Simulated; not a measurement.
YLu₂F₃: competing structures

Level of theory: DFT PBE, scalar-relativistic, plane waves, PAW. All cells share a 420 eV cutoff and Γ-centred k meshes spaced at most about 0.3 Å⁻¹ (about 0.25 or finer for metals, 2π included). No spin polarisation.

The zero of energy is the elements' standard structures at the same level (F₂ as a molecule); no fitted shifts are applied.

Temperature and zero-point effects are left out. Only the structures computed here compete, so a lower one can exist.

Invented guesses were relaxed alike, and ends that match in structure were merged. ΔE counts from the first row. Coordination counts F atoms around Lu and Y (those within 1.25 times the shortest such distance or 1.15 times the sum of covalent radii, 1.27 where that leaves under three; the shortest distance is added where it exceeds 1.18 times the sum of covalent radii; a slash parts the counts of unlike sites). The ends were matched against large subsets of the Crystallography Open Database and the Materials Project, so a missing match doesn't prove that a structure is unreported.

| # | reached from | type and space group | atoms | Å³/atom | coordination | ΔE (meV/atom) | gap on mesh (eV) | in databases |
| --- | --- | --- | --- | --- | --- | --- | --- | --- |
| 1 | Eu2Al3Ag type (R-3m) | R-3m (No. 166) | 6 | 22.4 | Y 6, Lu 3 | 0 | 0.00 | no match |
| 2 | Li3MnAs2 type (P-4m2) | P-4m2 (No. 115) | 6 | 19.6 | Y 4, Lu 4 | 17 | 0.00 | no match |
| 3 | CeB2Rh3 type (P6/mmm) | P6/mmm (No. 191) | 6 | 18.4 | Y 12 from 3.5 Å, Lu 6 | 293 | 0.00 | no match |
| 4 | NaH2Pd3 type (Cmmm) | Cmmm (No. 65) | 6 | 20.9 | Y 2, Lu 5 | 336 | 0.00 | no match |
| 5 | random cell | P-6m2 (No. 187) | 6 | 55.1 | Y 3, Lu 3/6 from 4.1 Å | 484 | 0.00 | no match |

The lowest: Space group R-3m (No. 166), trigonal, a = 5.731 Å, c = 14.165 Å. Y is surrounded by 6 F at 2.88 Å, 6 Lu at 3.42 Å and 2 Lu at 3.87 Å; Lu is surrounded by 3 F at 2.24 Å, 3 Y at 3.42 Å, 3 Lu at 3.72 Å and 1 Y at 3.87 Å; around F lie 2 Lu at 2.24 Å, 4 F at 2.87 Å and 2 Y at 2.88 Å. Its energy over the elements is −2.18 eV/atom. A negative formation energy is needed for stability but isn't enough: competing phases decide. An observed structure of this formula, if there is one, may be missing.

```xyz
6
Lattice="2.8656 1.6544 4.7215 -2.8656 1.6544 4.7215 0.0000 -3.3089 4.7215" Properties=species:S:1:pos:R:3 pbc="T T T"
Y     0.0000    0.0000    7.0823
Lu    0.0000    0.0000    3.2087
Lu    0.0000    0.0000   10.9558
F    -1.4328   -0.8272    4.7215
F     0.0000    1.6544    4.7215
F     1.4328   -0.8272    4.7215
```

The second: Space group P-4m2 (No. 115), tetragonal, a = 3.503 Å, c = 9.579 Å. Y has 4 F at 2.48 Å, 4 Y at 3.50 Å and 4 Lu at 3.64 Å; Lu has 4 F at 2.37 Å, 4 Lu at 3.50 Å, 2 F at 3.64 Å and 2 Y at 3.64 Å; around F on its first site lie 4 Lu at 2.37 Å and 4 F at 2.48 Å; around F on its second site lie 4 Lu at 2.37 Å and 4 F at 2.48 Å; 1 more site not described. Counting F atoms around Lu and Y, the first has Y 6, Lu 3 and the second has Y 4, Lu 4. Cells relaxed within their symmetry can be saddle points. Some types were kept out of the candidates beforehand, so the set may lack a known form.
